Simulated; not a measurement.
Relaxed sheet of LaBi:

```
La Bi
1.0
     4.52964    0.00000    0.00000
     0.00000    4.52964    0.00000
     0.00000    0.00000   28.00000
La Bi
1 1
Direct
  0.00000 0.00000 0.50000
  0.50000 0.50000 0.50000
```

All numbers below come from DFT PBE+D3(BJ), scalar-relativistic, plane waves, PAW. Cutoff 420 eV; k points 10×10×1 on the computed 2-atom cell (Γ-centred); Gaussian smearing, width 0.10 eV; no spin polarisation. The sheet is isolated along c (Coulomb cut-off).

Atoms relax at each strain; gaps are the least on the k mesh and, where one was run, the band path; stress is positive in compression; a small gap beside an unstrained semimetal counts as not resolved, since a crossing can lie between the k points. Unstrained, the gap is none (metal or semimetal) and the thickness 0.000 Å.

(1) How does it respond to strain along x (y held)?

Spin-orbit coupling is left out, which matters for the bands of heavy elements. Empty f levels come out too low without a Hubbard U and can form the conduction band's edge or flat bands above it. The sheet is a generated trial structure of the square type, which may not exist. A slab's gap narrower than the smearing isn't settled. Gaps are read on the k points sampled, so a band crossing between them can be missed.

Answers

(1) 
| strain (%) | ΔE (meV/cell) | σxx (N/m) | σyy (N/m) | gap |
| --- | --- | --- | --- | --- |
| -2 | 11.5 | 0.92 | 0.63 | not resolved |
| +2 | 10.4 | -0.82 | -0.51 | not resolved |
| +5 | 63.9 | -1.95 | -1.13 | not resolved |

The stresses at ±2 % give C11 = 43 N/m along the strain and C12 = 28 N/m across it. The energy's curvature, (ΔE₊ + ΔE₋)/(ε²·A) with A = 20.52 Å², gives 43 N/m for C11.

Wall times with 2 atoms in the input, where recorded: PBE+D3(BJ) cell relaxation, 21 s; PBE+D3(BJ) relaxation (3 runs), 19 to 23 s each. They ran on 2 threads of Arm Neoverse V1. Launch command: `dft run input.yaml --threads 2 --pin off --max-ram 5632MiB --backend cpu --events-out ev --progress --plain --runs-dir out`. Each time covers all that its run computed. The hosts were shared, and the program was a development build.
